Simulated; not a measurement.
Input and output of a field-response calculation (clamped ions) on CaTiO3, cubic perovskite (r2SCAN). The cell was relaxed with r2SCAN and then strained, so it isn't that functional's minimum.

```yaml
crystal:
  lattice:
    - [3.8520182937, 0.0, 0.0]
    - [0.0, 3.8520182937, 0.0]
    - [0.0, 0.0, 3.8520182937]
  atoms:
    - { symbol: Ca, position: [0.0, 0.0, 0.0] }
    - { symbol: Ti, position: [0.5, 0.5, 0.5] }
    - { symbol: O, position: [0.5, 0.5, 0.0] }
    - { symbol: O, position: [0.5, 0.0, 0.5] }
    - { symbol: O, position: [0.0, 0.5, 0.5] }
kpoints:
  mp_grid: { grid: [6, 6, 6] }
hamiltonian:
  xc: r2scan
scf:
  occupations: { method: fixed }
dielectric: {}
```

The output follows, shortened, with numbered blanks.
```
Functional definition: r2SCAN
Crystal: 5 atoms, lattice volume = 57.156 Å³
Basis set: ecut = 500 eV, 1419 PW (Γ)
Bands: 25, of which v1, the nominal top of the filled ones, is band 20 counted from 1 (19 counted from 0)
Symmetry: 48 space group operations
k-points: 40 of 216 (irreducible under 8 space group operations, time reversal used)
SCF 1 converged in 10 iterations: F = -6040.913346 eV  dr2 = 1.92e-12
SCF 1 converged in 4 iterations: F = -6040.900708 eV  dr2 = 7.87e-9
SCF converged after 10 iterations
Free energy (F): -6040.913346 eV
Fermi energy:    9.128551 eV
--- Per-component energies (eV) ---
  E_band       = -314.495157
  E_kinetic    = 1083.352459
  E_local      = -2445.436675
  E_nonlocal   = 205.719851
  E_hartree    = 898.891977
  E_xc         = -454.219498
  E_vxc        = -650.072573
  E_paw        = -2397.584808
  E_vpaw       = -347.438620
  E_vtau       = 41.593147
  E_ewald      = -2931.069997
  E_core_change = -0.569945
--- Dielectric response (ions clamped): 3 representative field directions + reference, inside a basis on a mesh of 216 k-points ---
  ε∞ (high-frequency dielectric tensor):
[1]
  Born effective charges Z* (e; rows j = field, columns β = displacement):
    site 0:
         2.53215    0.00000    0.00000
         0.00000    2.53215    0.00000
         0.00000    0.00000    2.53215
    site 1:
         7.05231    0.00000    0.00000
         0.00000    7.05231    0.00000
         0.00000    0.00000    7.05231
    site 2:
        -1.96731    0.00000    0.00000
         0.00000   -1.96731    0.00000
         0.00000    0.00000   -5.64984
    site 3:
        -1.96731    0.00000    0.00000
         0.00000   -5.64984    0.00000
         0.00000    0.00000   -1.96731
    site 4:
        -5.64984    0.00000    0.00000
         0.00000   -1.96731    0.00000
         0.00000    0.00000   -1.96731
  ε∞ is read to err by 2.1e-2, Z* by 6.2e-2 e
```

Question: Give the withheld lines. They hold ε∞ (with the ionic part, where printed).

Answer:
```
[1]
        5.579864     0.000000     0.000000
        0.000000     5.579864     0.000000
        0.000000     0.000000     5.579864
```

ε∞: 5.58 in all directions. Born charges, averaged over directions: Ca +2.53, Ti +7.05, O -3.19 e. The program notes that the ground state's band table doesn't vouch for all the bands that the response reads.

Wall time 45 s on 1 × NVIDIA H100 80GB HBM3 with 2 threads of AMD EPYC 7R13 Processor (Zen 3) (shared host); peak host memory 1.6 GiB.

The cell comes from a prototype generator: it can be a known phase or a hypothetical one. Spin polarisation is off.
